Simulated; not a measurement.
Ga3BiP2 (ordering on zincblende): the band gap by level of theory

All numbers come from a PAW code. No magnetic order and no zero-point or thermal motion; the cell was built from a prototype and may be hypothetical.

Structure: Ga3BiP2, ordered on the zincblende lattice (P3m1) with 6 atoms a cell, at its r2SCAN minimum. The symmetry is P3m1 (No. 156, trigonal); a = 4.055 Å, c = 10.047 Å in the conventional setting, 23.84 Å³ an atom. Around P lie 4 Ga at 2.34–2.45 Å; around P lie 4 Ga at 2.38–2.44 Å; around Bi lie 4 Ga at 2.63–2.75 Å; around Ga lie 4 P at 2.38–2.45 Å; around Ga lie 3 P at 2.44 Å and 1 Bi at 2.75 Å; around Ga lie 1 P at 2.34 Å and 3 Bi at 2.63 Å.

```cif
data_structure
_symmetry_space_group_name_H-M 'P3m1'
_symmetry_Int_Tables_number 156
_cell_length_a 4.0550
_cell_length_b 4.0550
_cell_length_c 10.0465
_cell_angle_alpha 90.000
_cell_angle_beta 90.000
_cell_angle_gamma 120.000
_cell_volume 143.06
loop_
_atom_site_label
_atom_site_type_symbol
_atom_site_symmetry_multiplicity
_atom_site_Wyckoff_symbol
_atom_site_fract_x
_atom_site_fract_y
_atom_site_fract_z
_atom_site_occupancy
P1 P 1 a 0.00000 0.00000 0.01356 1
P2 P 1 b 0.33333 0.66667 0.32084 1
Bi1 Bi 1 c 0.66667 0.33333 0.66240 1
Ga1 Ga 1 b 0.33333 0.66667 0.08385 1
Ga2 Ga 1 c 0.66667 0.33333 0.38874 1
Ga3 Ga 1 a 0.00000 0.00000 0.78061 1
```

Relaxed lattice by functional, symmetry kept:

| functional | k mesh | a (Å) | c (Å) | volume (Å³/atom) |
| --- | --- | --- | --- | --- |
| PBE | 12×12×4 | 4.093 | 10.222 | 24.72 |
| r2SCAN | 6×6×2 | 4.055 | 10.047 | 23.84 |

Gaps on the r2SCAN cell, each the least over its mesh and the special points:
```
  level   k mesh             gap (eV)  kind  edges  least direct gap (eV)
    PBE  12×12×4  none (overlap 0.22)     –      –                      –
PBE+SOC  12×12×4  none (overlap 0.32)     –      –                      –
 r2SCAN  12×12×4  none (overlap 0.14)     –      –                      –
```
All runs use a smearing of 0.02 eV.
Wave cutoffs: 420 eV, 500 eV (r2SCAN).
Points off the special ones are mesh points or PBE's searched band edges, reused at the other levels.

With r2SCAN the bands overlap by 0.14 eV (counted from 1, band 32 peaks at A and band 33 bottoms out at L): no gap. With PBE+SOC the bands overlap by 0.32 eV (counted from 1, band 64 peaks at A–L (0.17 of the way from A) and band 65 bottoms out at Γ): no gap.

No level opens a gap, but no hybrid is among them, and semilocal functionals can close a real gap.

Only the levels marked +SOC include spin-orbit coupling.

Overlapping bands make a metal at that level, for which these meshes are coarse; small forces, stresses and energy differences are uncertain. A small overlap in a semilocal functional can be an artefact that a hybrid or GW lifts.

Timing: 5 timed runs behind this (inputs of 6 atoms) took 11 s to 1.9 min of wall time each (median 28 s), on 2 threads of AMD EPYC 7R13 (Zen 3), plus one NVIDIA H100 GPU for one of the runs. For example: PBE band structure, 24 s on 2 threads; r2SCAN single point, 28 s on 2 threads; r2SCAN relaxation, 34 s on 2 threads; PBE relaxation, 1.9 min on 2 threads. Launch command of the longest: `dft run input.yaml --threads 2 --pin off --max-ram 28569MiB --backend cpu --events-out ev --progress --plain --runs-dir out`. This isn't a like-for-like benchmark. The hosts were shared, so the times are rough. The program was a development build.
